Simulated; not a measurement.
**What a trial cell of ZrRu2 relaxes into**

Theory: DFT PBE, scalar-relativistic, plane waves, PAW. Cutoff 420 eV, Γ-centred k mesh, Gaussian smearing, no spin polarisation in the final step.

The start puts ZrRu2 on the sites of a reported CrSi2 cell (P6_222, No. 180), with Zr in place of Cr, Ru in place of Si, at a guessed volume.

```
CELL_PARAMETERS angstrom
4.85718 0.00000 0.00000
-2.42859 4.20644 0.00000
0.00000 0.00000 6.97602
ATOMIC_POSITIONS crystal
Zr 0.50000 0.50000 0.83333
Zr 0.00000 0.50000 0.16667
Zr 0.50000 0.00000 0.50000
Ru 0.16670 0.83330 0.83333
Ru 0.33340 0.16670 0.16667
Ru 0.16670 0.33340 0.50000
Ru 0.83330 0.16670 0.83333
Ru 0.66660 0.83330 0.16667
Ru 0.83330 0.66660 0.50000
```

Cell and atoms relax at zero pressure; the relaxation can't lower the symmetry of the start. After a coarse first stage the cell is made exact in the group found at 0.06 Å.

Energies over the elements count from the elements' standard structures at the same level, with no empirical corrections.

**Question.** Which crystal results?

**Answer.** It keeps P6_222 (No. 180). Conventional cell: a = 4.987 Å, c = 6.917 Å. Zr is coordinated by 10 Ru at 2.70–2.92 Å and 4 Zr at 3.40 Å; Ru is coordinated by 5 Zr at 2.70–2.92 Å, 4 Ru at 2.76–2.80 Å, 1 Ru at 3.04 Å, 2 Ru at 3.29 Å and 2 Ru at 3.50 Å.

```cif
data_structure
_symmetry_space_group_name_H-M 'P6_222'
_symmetry_Int_Tables_number 180
_cell_length_a 4.9871
_cell_length_b 4.9871
_cell_length_c 6.9170
_cell_angle_alpha 90.000
_cell_angle_beta 90.000
_cell_angle_gamma 120.000
_cell_volume 148.98
loop_
_atom_site_label
_atom_site_type_symbol
_atom_site_symmetry_multiplicity
_atom_site_Wyckoff_symbol
_atom_site_fract_x
_atom_site_fract_y
_atom_site_fract_z
_atom_site_occupancy
Zr1 Zr 3 d 0.50000 0.50000 0.83333 1
Ru1 Ru 6 j 0.17605 0.82395 0.83333 1
```

**Question.** What are its volume, energy, density and gap?

**Answer.** The volume per atom is 16.55 Å³, the density is 9.81 g/cm³ and the energy over the elements is -0.07 eV/atom. The gap on the 12×12×6 mesh is 0 eV (a metal).

The final run used a 12×12×6 mesh on its 9-atom cell and 0.10 eV smearing. For metals, differences of a few meV/atom aren't resolved. A structure relaxed within its symmetry needn't be a true minimum. The steps took of the order of 12 core-minutes in all.